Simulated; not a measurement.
# One input, then a changed one: Zr₂Cu

First run: DFT, PBE, PAW with the program's default frozen-core files, scalar-relativistic.

Command: `dft run input.yaml --threads 1 --pin off --max-ram 3072MiB --backend cpu --events-out ev --progress --plain --runs-dir out` It took 25 s on 1 thread of Arm Neoverse V2 (shared host), peak memory 0.62 GiB.

```yaml
crystal:
  lattice:
    - [-1.6153715332, 1.6153715332, 5.6028869678]
    - [1.6153715332, -1.6153715332, 5.6028869678]
    - [1.6153715332, 1.6153715332, -5.6028869678]
  atoms:
    - { symbol: Zr, position: [0.3458250215, 0.3458250215, 0.0] }
    - { symbol: Zr, position: [0.6541749785, 0.6541749785, 0.0] }
    - { symbol: Cu, position: [0.0, 0.0, 0.0] }
kpoints:
  mp_grid: { grid: [16, 16, 16] }
scf:
  occupations: { method: fermi_dirac, width: 0.05 }
hamiltonian:
  xc: pbe
  pseudopotentials: { kind: paw }
output:
  forces: true
  stress: true
  eigenvalues: true
  populations: true
```

The cell comes from a relaxation on PAW files under the same functional, begun from a database entry that needn't be the ground state.

It converges in 7 SCF iterations at a pressure of 0.00 GPa, cutoff 420 eV.

The input is then changed:

```diff
   occupations: { method: fermi_dirac, width: 0.05 }
+  mixing: { algorithm: msr1, beta: 0.1, ndim: 16 }
 hamiltonian:
   populations: true
+basis:
+  ecutrho_ratio: 4
```

Predict the outcome of the changed run.

It converges in 8 SCF iterations at a pressure of 0.00 GPa, cutoff 420 eV, free energy 0.0 meV/atom against the first run's.
